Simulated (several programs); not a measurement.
# Many methods on one cell: InGa₃P₄ (ordering on zincblende)

InGa₃P₄ as one 8-atom ordering (Amm2) on the zincblende lattice, relaxed with r2SCAN in the unnamed code, was computed with several methods. It is orthorhombic, Amm2 (No. 38); conventional cell a = 3.933 Å, b = 7.878 Å, c = 11.152 Å, 21.59 Å³ an atom. Ga is surrounded by 4 P at 2.38–2.41 Å; Ga is surrounded by 4 P at 2.34–2.41 Å; In is surrounded by 4 P at 2.49–2.51 Å; P is surrounded by 4 Ga at 2.41 Å; P is surrounded by 3 Ga at 2.38 Å and 1 In at 2.51 Å; P is surrounded by 2 Ga at 2.34 Å and 2 In at 2.49 Å. Note: simulated data, non-magnetic, for a generated structure that need not be the stable one.

```
Ga In P
1.0
     3.93260    0.00000    0.00000
     0.00000    3.93886    5.57609
     0.00000   -3.93886    5.57609
Ga In P
3 1 4
Direct
  0.00000 0.99966 0.99966
  0.50000 0.99991 0.50032
  0.50000 0.50032 0.99991
  0.00000 0.49934 0.49934
  0.50000 0.12507 0.12507
  0.00000 0.10966 0.63005
  0.00000 0.63005 0.10966
  0.50000 0.63599 0.63599
```

Gaps and times are for a single point on this cell; volume and bulk modulus come from each method's own relaxation or energy curve at fixed shape, which is too stiff where a cell has free coordinates or axes. Times are rough, from shared hosts (Arm Neoverse V2; NVIDIA H100 80GB HBM3), and each method has its own mesh and cell size. A double dagger marks a value from a curve with shape and coordinates held. PM7 (MOPAC): levels, charges or heat of formation failed a check of plausibility, so no values are given. PM6 (MOPAC), PM7 (MOPAC), GFN2-xTB (tblite) treat a cluster of cells at its zone centre, which samples few k points: where these miss a band edge, the gap comes out too large for that reason alone. Gaps from k meshes are read at a limited set of points (mesh, symmetry points, PBE's band edges), so each method's own least gap may be somewhat smaller. xTB and the PM methods were fitted mostly to molecules, and can miss a solid's gap by electronvolts. Minimal bases can be far off for gaps. Times of the plane-wave rungs are withheld (a dash), since they come from other jobs, hosts and meshes; the meshes of hybrids and Hartree-Fock don't converge their gaps to the digits shown. GLLB-SC's gap includes the derivative discontinuity. d marks a direct gap, i an indirect one (no mark: not told apart), a dash a value that wasn't computed or didn't pass its checks.

| method | kind | gap (eV) | own volume (Å³/atom) | bulk modulus (GPa) | atoms computed | processor time |
| --- | --- | --- | --- | --- | --- | --- |
| PM7 (MOPAC) | semi-empirical | – | – | – | cluster | – |
| light PBE (260 eV, its own mesh) | light plane-wave | 1.07 d | – | – | 8 | 4.2 s |
| GFN2-xTB (tblite) | tight binding | 2.16 | – | – | cluster | – |
| PM6 (MOPAC) | semi-empirical | 6.08 | – | – | cluster | – |
| PBE+SOC | semilocal | 1.04 d | – | – | 8 | – |
| PBE/SZV (CP2K) | small basis | 1.54 d | 23.31‡ | 70‡ | 8 | – |
| PBE | semilocal | 1.06 d | 22.23 | 71‡ | 8 | – |
| HSE06 | hybrid | 1.94 d | – | – | 8 | – |
| PBE0 | hybrid | 2.61 d | – | – | 8 | – |
| r2SCAN | semilocal | 1.48 d | 21.59 | 82‡ | 8 | – |
| GLLB-SC (GPAW) | model potential | 1.92 | – | – | 8 | – |
| PBE/DZVP (CP2K) | small basis | 1.02 d | 22.36‡ | 71‡ | 8 | – |

Against HSE06 (1.94 eV) the nearest gap at the points sampled is that of GLLB-SC (GPAW) (-0.02 eV) and the farthest that of PM6 (MOPAC) (+4.13 eV). HSE06 is only a yardstick of convenience, and nearness to it can be luck.

Volumes against r2SCAN's: PBE +2.9 %.

Runs without a result: GFN1-xTB (tblite) (single point).

Only the rows marked +SOC include spin-orbit coupling.
